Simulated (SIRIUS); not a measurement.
Crystal: TePt.

```
Te Pt
1.0
     0.00000    2.87303    2.87303
     2.87303    0.00000    2.87303
     2.87303    2.87303    0.00000
Te Pt
1 1
Direct
  0.75000 0.75000 0.75000
  0.00000 0.00000 0.00000
```

The cell was built by a generator and needn't be a form met in nature.

Base run:

```yaml
Program: SIRIUS 7.10.0
Functional: PW91
Potentials_or_basis: PseudoDojo 0.4.1 PBE standard (scalar relativistic)
Cutoff: 1152 eV
Density_cutoff: 4606 eV
k_mesh: 7 × 7 × 7
Occupations: fermi-dirac, width 0.05 eV
Spin: no spin polarisation
```

Its results: band gap on the k mesh none (metal or under the smearing width); pressure 19.4 GPa.

Question: After a change of settings the same cell gave: band gap on the k mesh none (metal or under the smearing width); pressure 14.5 GPa. Which change was it?
A. functional from PW91 to GAM; libxc names from ["XC_GGA_X_PW91", "XC_GGA_C_PW91"] to ["XC_GGA_X_GAM", "XC_GGA_C_GAM"]
B. functional from PW91 to PBEsol; libxc names from ["XC_GGA_X_PW91", "XC_GGA_C_PW91"] to ["XC_GGA_X_PBE_SOL", "XC_GGA_C_PBE_SOL"]
C. functional from PW91 to PBEint; libxc names from ["XC_GGA_X_PW91", "XC_GGA_C_PW91"] to ["XC_GGA_X_PBEINT", "XC_GGA_C_PBEINT"]
D. functional from PW91 to revPBE; libxc names from ["XC_GGA_X_PW91", "XC_GGA_C_PW91"] to ["XC_GGA_X_PBE_R", "XC_GGA_C_PBE"]

Answer: B.

Caveats: the potentials were made for another functional, which shifts forces and pressure.

Timing: 11 timed runs behind this (inputs of 2 atoms) took 43 to 67 s of wall time each (median 43 s), on one thread of Arm Neoverse V2. Among them: revPBE single point, 43 s; PBEint single point, 43 s; PW91 single point, 43 s; PBE single point, 43 s; PBEsol single point, 44 s; GAM single point, 67 s. This isn't a like-for-like benchmark. The hosts were shared with other jobs, which can slow a run.
